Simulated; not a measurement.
Theory: DFT PBE, scalar-relativistic, plane waves, PAW. All cells share a 420 eV cutoff and Γ-centred k meshes spaced at most about 0.3 Å⁻¹ (2π included). No spin polarisation.

Energies over the elements count from the elements' standard structures at the same level, with no fitted energy shifts. The references include black phosphorus.

These are static total energies at zero pressure. The comparison covers the computed candidates alone. Kohn–Sham gaps at this level usually fall short of measured ones. The reference form of P is held partly by dispersion forces, which this level lacks.

A search for Al3BP4 gave 4 distinct relaxed structures. Coordination counts P atoms around Al and B (those within 1.25 times the shortest such distance or 1.15 times the sum of covalent radii). Cells relaxed within their symmetry can be saddle points.

**Question.** What is the best candidate for Al3BP4?

**Answer.** The one with Al and B ordered on zinc blende sites, space group I-42m (No. 121), reached from: Al and B ordered on zinc blende sites. It has a = 5.280 Å, c = 10.485 Å, 18.3 Å³/atom, a gap of 1.14 eV on the mesh. Al on a site of symmetry -4 is surrounded by 4 P at 2.36 Å; around Al on a site of symmetry -42m lie 4 P at 2.42 Å; around B lie 4 P at 2.02 Å; P has 1 B at 2.02 Å and 3 Al at 2.36–2.42 Å. Its energy over the elements is −0.468 eV/atom. A negative formation energy is needed for stability but isn't enough: competing phases decide. An observed structure of this formula, if there is one, may be missing.

Space group I-42m (No. 121). a = 5.280 Å, b = 5.280 Å, c = 10.485 Å, α = 90.00°, β = 90.00°, γ = 90.00°
```
atom  site  symmetry       x       y       z
  Al    4d      -4..  0.0000  0.5000  0.2500
  Al    2b      -42m  0.5000  0.5000  0.0000
   B    2a      -42m  0.0000  0.0000  0.0000
   P    8i       ..m  0.7187  0.7187  0.3860
```

**Question.** How much higher is the P-43m structure with 18.4 Å³/atom and coordination Al 4, B 4 (reached from: Al and B ordered on zinc blende sites)?

**Answer.** 47 meV/atom. Its gap on the mesh is 1.04 eV.

**Question.** How much higher is the P-4m2 structure with 18.4 Å³/atom and coordination Al 4, B 4 (reached from: Al and B ordered on zinc blende sites)?

**Answer.** 70 meV/atom. Its gap on the mesh is 0.97 eV.
